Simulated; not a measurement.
Relaxing MgSc

Computed with DFT PBE, scalar-relativistic, plane waves, PAW. Cutoff 420 eV, Γ-centred k mesh, Gaussian smearing, no spin polarisation in the final step.

The start puts MgSc on the CrB structure type (Cmcm, No. 63), with Mg in place of Cr, Sc in place of B, at a guessed volume.

```
CELL_PARAMETERS angstrom
2.06486 -5.44816 0.00000
2.06486 5.44816 0.00000
0.00000 0.00000 4.10181
ATOMIC_POSITIONS crystal
Mg 0.85400 0.14600 0.75000
Mg 0.14600 0.85400 0.25000
Sc 0.55000 0.45000 0.75000
Sc 0.45000 0.55000 0.25000
```

Cell and atoms relax at zero pressure; the relaxation can't lower the symmetry of the start. After a coarse first stage the cell is made exact in the group found at 0.06 Å.

Energies over the elements count from the elements' standard structures at the same level, with no empirical corrections.

(1) What does it relax into?

(2) What are its volume, energy, density and gap?

Answers

(1) It keeps Cmcm (No. 63), but not the shape of the type it started on. Conventional cell: a = 3.057 Å, b = 12.060 Å, c = 5.138 Å. Mg is coordinated by 2 Mg at 3.06 Å, 7 Sc at 3.14–3.27 Å and 4 Mg at 3.54 Å; Sc is coordinated by 4 Sc at 3.05–3.06 Å and 7 Mg at 3.14–3.27 Å.

Space group Cmcm (No. 63). a = 3.057 Å, b = 12.060 Å, c = 5.138 Å, α = 90.00°, β = 90.00°, γ = 90.00°
```
atom site symmetry x y z
  Mg    4c m2m  0.5000  0.6717  0.7500
  Sc    4c m2m  0.5000  0.9318  0.7500
```

(2) The volume per atom is 23.67 Å³ and the density is 2.43 g/cm³. The energy over the elements is 0.08 eV/atom and the gap on the 16×16×10 mesh is 0 eV (a metal).

The final run used a 16×16×10 mesh on its 4-atom cell and 0.10 eV smearing. For metals, differences of a few meV/atom aren't resolved. A structure relaxed within its symmetry needn't be a true minimum.

Cost: 4 runs of about 2.2 core-minutes in all, on Intel Xeon 6975P-C (Granite Rapids) (shared hosts).